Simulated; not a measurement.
# CsAgF3: the cost of one run

Program: an electronic-structure code. Level of theory: reference: DFT r2SCAN, plane waves, PAW, scalar-relativistic, no spin polarisation. These are calculated values, not measurements.

## 1. The starting structure

It takes space group P1 (No. 1, triclinic). Conventional cell: a = 4.314 Å, b = 4.375 Å, c = 4.393 Å, α = 89.59°, β = 88.11°, γ = 87.38°. Cs (site symmetry 1) has 12 F at 2.88 to 3.30 Å as nearest neighbours. Around Ag (site symmetry 1) lie 6 F at 2.05 to 2.35 Å. F (site symmetry 1) has 2 Ag at 2.05 to 2.35 Å and 1 Cs at 2.88 Å as nearest neighbours. F (site symmetry 1) has 2 Ag at 2.10 to 2.22 Å and 2 Cs at 2.91 to 2.94 Å as nearest neighbours. Around F (site symmetry 1) lie 2 Ag at 2.20 to 2.21 Å and 4 Cs at 2.90 to 3.17 Å.

As a file:

```
CELL_PARAMETERS angstrom
4.39212 -0.07166 0.01500
-0.07166 4.31240 -0.09906
0.01500 -0.09906 4.37431
ATOMIC_POSITIONS crystal
Cs 0.96186 0.96713 0.98488
Ag 0.53624 0.46729 0.47554
F 0.00296 0.49092 0.50297
F 0.52178 0.98047 0.48376
F 0.47644 0.49499 0.97774
```

## 2. Reference

File input.yaml:

```yaml
crystal:
  lattice:
    - [4.39212027, -0.07165619, 0.01499523]
    - [-0.07165619, 4.31239669, -0.09905652]
    - [0.01499523, -0.09905652, 4.3743094]
  atoms:
    - { symbol: Cs, position: [0.961857, 0.967126, 0.984881] }
    - { symbol: Ag, position: [0.536235, 0.46729, 0.475541] }
    - { symbol: F, position: [0.002963, 0.490921, 0.502968] }
    - { symbol: F, position: [0.521782, 0.98047, 0.483762] }
    - { symbol: F, position: [0.476441, 0.494985, 0.977735] }
kpoints:
  mp_grid: { grid: [4, 4, 4], shift: [0.0, 0.5, 0.0] }
magnetization:
  spin_polarized: false
scf:
  occupations: { method: fermi_dirac, width: 0.0449 }
hamiltonian:
  pseudopotentials: { kind: paw }
  xc: r2scan
basis:
  ecutwfc: 500
output:
  forces: true
  stress: true
  eigenvalues: true
```

Started as:

```console
$ dft run input.yaml --threads 1 --pin off --max-ram 2560MiB --backend cpu --events-out ev --progress --plain --runs-dir out
```

Q: Estimate wall time and peak memory on 1 thread of Intel Xeon 6975P-C (Granite Rapids), shared host.

About 11 s, with a peak of 0.52 GiB.
